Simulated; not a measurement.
## A sheet of W$_{2}$C under strain

A free-standing layer, 3 atoms in a cell of 2.857 × 2.857 Å at 120° (M2X type), 2.66 Å between its outer nuclei, built from a prototype, its stability not tested in these runs. The program: PBE+D3(BJ), PAW, 420 eV, 18×18×1 mesh. It is strained by x per cent equally along both axes, atoms relaxed; y is the tensile stress along x per length. The small cell can't ripple, as a free sheet would under compression.

| x (%) | y (N/m) | vacuum level over E_F (eV) |
| --- | --- | --- |
| -4.0 | -18.38 | 5.05 |
| -2.0 | -7.71 | 5.12 |
| 0.0 | 0.01 | 5.18 |
| 2.0 | 3.41 | 5.23 |
| 4.0 | ? | ? |
| 7.0 | 7.74 | 4.92 |

Q: Fit y = c1 x + c2 x² to the other rows, give the stiffness, and predict the missing row.

A: Least squares on the rows shown. y = 3.2436 x − 0.31126 x². The stiffness C11 + C12 is 100 c1 = 324 N/m. The two rows next to zero alone give 278 N/m, the better figure for small strains. With a term in x³ added, the coefficient of x becomes 2.605, 20 % less, which shows how far this figure hangs on the form. At x = 4.0 the fit asked for gives 7.99 N/m. The run gave 3.85 N/m, so the fit is 4.14 N/m too high, 16 % of the span of the series, against an rms of 0.85 N/m on the fitted rows. With a term in x³ added, a fit to the same known rows predicts 5.70 N/m, which recovers part of the miss; the known rows don't hold the rest. The parabola turns at x = 5.2, between the two outer rows, which can neither show nor exclude a turn there.

In the withheld run the vacuum level lies 5.11 eV over E_F. Spin–orbit coupling is left out, which can shift energies with elements as heavy as these.

Wall time of the runs with 3 atoms in the input, where recorded: PBE+D3(BJ) relaxation (5 runs), 1.7 to 2.8 min each; PBE+D3(BJ) cell relaxation, 2.3 min. They ran on one thread of Intel Xeon at 2.5 GHz (Skylake/Cascade Lake). Launch command: `dft run input.yaml --threads 1 --pin off --max-ram 2560MiB --backend cpu --events-out ev --progress --plain --runs-dir out`. The times give a sense of scale, and aren't a controlled comparison. The hosts were shared, so the times are rough. The program was a development build.
